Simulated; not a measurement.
Level of theory: DFT PBE, scalar-relativistic, plane waves, PAW. All cells share a 420 eV cutoff and Γ-centred k meshes spaced about 0.3 Å⁻¹ or finer (0.25 for metals, 2π included). No spin polarisation.

Relaxed forms of Ba2SrP2:

Cell 1. Space group Ibam (No. 72), orthorhombic, a = 8.145 Å, b = 12.544 Å, c = 7.044 Å. Ba is surrounded by 2 P at 3.18 Å, 1 P at 3.38 Å, 2 P at 3.68 Å and 2 Sr at 3.92 Å; Sr has 4 P at 3.01 Å, 2 Sr at 3.52 Å and 4 Ba at 3.92 Å; around P lie 2 Sr at 3.01 Å, 2 Ba at 3.18 Å, 1 Ba at 3.38 Å and 2 Ba at 3.68 Å.

Cell 2. Space group P6_3/mmc (No. 194), hexagonal, a = 5.115 Å, c = 18.316 Å. Ba has 4 P at 3.14–3.29 Å, 3 Ba at 4.12 Å and 3 Sr at 4.31 Å; Sr has 3 P at 2.95 Å and 6 Ba at 4.31 Å; P on a site of symmetry -3m has 6 Ba at 3.29 Å; P on a site of symmetry -6m2 has 3 Sr at 2.95 Å and 2 Ba at 3.14 Å.

Cell 3. Space group P3m1 (No. 156), trigonal, a = 5.109 Å, c = 7.992 Å. Ba on its first site is surrounded by 3 P at 3.08 Å, 1 P at 3.32 Å, 3 Sr at 3.84 Å and 3 Ba at 4.06 Å; around Ba on its second site lie 6 P at 3.50–3.51 Å, 3 Sr at 4.03 Å and 3 Ba at 4.06 Å; around Sr lie 3 P at 3.07 Å, 1 P at 3.36 Å and 6 Ba at 3.84–4.03 Å; around P on its first site lie 3 Ba at 3.08 Å, 1 Sr at 3.36 Å and 3 Ba at 3.51 Å; 1 more site not described.

Task: How do gap and energy differ between these forms?

Result: Gaps on the mesh: 1.31 eV for cell 3, 0.82 eV for cell 2, 0.63 eV for cell 1. Lowest in energy is cell 3; cell 1 lies 11 meV/atom higher and cell 2 lies 65 meV/atom higher. The lowest form also has the widest gap. Counting P atoms around Ba and Sr (those within 1.25 times the shortest such distance or 1.15 times the sum of covalent radii; a plus sign parts nearer from farther groups; a slash parts the counts of unlike sites): cell 1 (Ibam, 36.0 Å³/atom) has Ba 3+2, Sr 4; cell 2 (P6_3/mmc, 41.5 Å³/atom) has Ba 4, Sr 3; cell 3 (P3m1, 36.1 Å³/atom) has Ba 4/6, Sr 3+1.

Gaps are read on each cell's k mesh and can be smaller between its points; Kohn–Sham gaps at this level usually fall short of measured ones. With atoms moved at random, cell 1 (by 9 meV/atom) fell into a lower structure and cell 3 came back. Cell 2 had no clear such test and can be a saddle point. Some candidate types were left out of the draw beforehand, so a known form may be missing.

Wall time of the runs, where recorded: PBE cell relaxation (3 runs, 5 to 10 atoms), 16 s to 1.8 min each on one thread; PBE phonon run, 98 s on 3 threads. They ran on AMD EPYC 9R45 (Zen 5). Launch command of the longest: `dft run input.yaml --threads 1 --pin off --max-ram 2560MiB --backend cpu --events-out ev --progress --plain --runs-dir out`. Each time covers all that its run computed. The hosts were shared, and the program was a development build.
